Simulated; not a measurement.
Method: DFT PBE, scalar-relativistic, plane waves, PAW, and for the lanthanide a 4f-in-core norm-conserving potential. All cells share a 630 eV cutoff and Γ-centred k meshes spaced at most about 0.3 Å⁻¹ (about 0.25 or finer for metals, 2π included). No spin polarisation.

Each guess is relaxed in cell and atoms at zero pressure, on a coarse mesh first where it starts far from rest and then on a converged one. The steps can't lower the symmetry of the start, but it can rise. Energies are static (0 K, no zero-point motion).

Two unrelaxed guesses for Dy3Be2Se:

A.

```cif
data_structure
_symmetry_space_group_name_H-M 'P6mm'
_symmetry_Int_Tables_number 183
_cell_length_a 4.4289
_cell_length_b 4.4289
_cell_length_c 8.0770
_cell_angle_alpha 90.000
_cell_angle_beta 90.000
_cell_angle_gamma 120.000
_cell_volume 137.21
loop_
_atom_site_label
_atom_site_type_symbol
_atom_site_symmetry_multiplicity
_atom_site_Wyckoff_symbol
_atom_site_fract_x
_atom_site_fract_y
_atom_site_fract_z
_atom_site_occupancy
Dy1 Dy 2 b 0.33333 0.66667 0.95936 1
Dy2 Dy 1 a 0.00000 0.00000 0.60629 1
Be1 Be 2 b 0.33333 0.66667 0.50031 1
Se1 Se 1 a 0.00000 0.00000 0.26604 1
```

B.

```cif
data_structure
_symmetry_space_group_name_H-M 'P4/mmm'
_symmetry_Int_Tables_number 123
_cell_length_a 3.3535
_cell_length_b 3.3535
_cell_length_c 10.0260
_cell_angle_alpha 90.000
_cell_angle_beta 90.000
_cell_angle_gamma 90.000
_cell_volume 112.75
loop_
_atom_site_label
_atom_site_type_symbol
_atom_site_symmetry_multiplicity
_atom_site_Wyckoff_symbol
_atom_site_fract_x
_atom_site_fract_y
_atom_site_fract_z
_atom_site_occupancy
Dy1 Dy 2 h 0.50000 0.50000 0.18374 1
Dy2 Dy 1 d 0.50000 0.50000 0.50000 1
Be1 Be 2 g 0.00000 0.00000 0.33426 1
Se1 Se 1 a 0.00000 0.00000 0.00000 1
```

Problem. Where do they end, and which end is lower?

Solution. B ends lower, by 0.32 eV/atom. A: P6mm at 22.9 Å³/atom → P6/mmm at 20.9 Å³/atom; B: P4/mmm at 18.8 Å³/atom → P4/mmm at 20.6 Å³/atom. Counting Be or Dy atoms around Se (for each partner element, those within 1.25 times its shortest distance or 1.15 times the sum of covalent radii, where it is the nearest in units of that sum or under 1.3), the end of A and the end of B both have Se 8. End of A. Conventional cell: a = 5.053 Å, c = 5.658 Å. Dy on a site of symmetry -6m2 has 2 Be at 2.83 Å, 3 Dy at 2.92 Å, 3 Se at 2.92 Å, 6 Be at 4.06 Å and 6 Dy at 4.06 Å; around Be lie 5 Dy at 2.83–2.92 Å and 3 Be at 2.92 Å; around Se lie 8 Dy at 2.83–2.92 Å; 1 more site not described. End of B. Conventional cell: a = 3.493 Å, c = 10.125 Å. Around Dy on a site of symmetry 4mm lie 4 Se at 3.05 Å, 4 Be at 3.05 Å, 1 Dy at 3.27 Å and 5 Dy at 3.49–3.58 Å; Be is surrounded by 4 Dy at 2.88 Å, 1 Be at 2.96 Å, 4 Dy at 3.05 Å, 4 Be at 3.49 Å and 1 Se at 3.58 Å; Se has 8 Dy at 3.05 Å, 4 Se at 3.49 Å and 2 Be at 3.58 Å; 1 more site not described.

Ends held by symmetry can be saddle points.

The lanthanide is trivalent by construction, without f bands, f moments or other valences.
